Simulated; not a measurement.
## What a change of settings does to a run on Be

The structure comes from a relaxation in the same program, started in the fcc type, and has space group Fm-3m. Whether it is a known phase or the ground state wasn't checked.

First run: DFT, LDA, PAW with the program's default frozen-core files, scalar-relativistic.

Command: `dft run input.yaml --threads 1 --pin off --max-ram 2048MiB --backend cpu --events-out ev --progress --plain --runs-dir out` The run took 1.5 s on 1 thread of Arm Neoverse V2 (shared host).

```yaml
crystal:
  lattice:
    - [0.0, 1.5789469876, 1.5789469876]
    - [1.5789469876, 0.0, 1.5789469876]
    - [1.5789469876, 1.5789469876, 0.0]
  atoms:
    - { symbol: Be, position: [0.0, 0.0, 0.0] }
kpoints:
  mp_grid: { grid: [20, 20, 20] }
  band_path:
    path:
      - [0.0, 0.0, 0.0]
      - [0.5, 0.0, 0.5]
      - [0.625, 0.25, 0.625]
      - [0.375, 0.375, 0.75]
      - [0.0, 0.0, 0.0]
      - [0.5, 0.5, 0.5]
      - [0.5, 0.25, 0.75]
      - [0.5, 0.0, 0.5]
    npoints: 5
scf:
  occupations: { method: fermi_dirac, width: 0.08 }
hamiltonian:
  xc: lda
  pseudopotentials: { kind: paw }
output:
  forces: true
  stress: true
  eigenvalues: true
  efg: { contact_densities: true }
```

Result: converged; pressure -5.88 GPa; no gap on the k mesh; 6 SCF iterations.

The input is then changed:

```diff
@@ -7,5 +7,5 @@
     - { symbol: Be, position: [0.0, 0.0, 0.0] }
 kpoints:
-  mp_grid: { grid: [20, 20, 20] }
+  mp_grid: { grid: [7, 7, 7] }
   band_path:
     path:
```

Problem. Predict the outcome of the changed run.

Solution. It converged; energy at zero smearing +62.6 meV/atom from the first run; pressure -5.03 GPa; gap on the k mesh 0.45 eV (the mesh can miss the band edges); 6 SCF iterations.
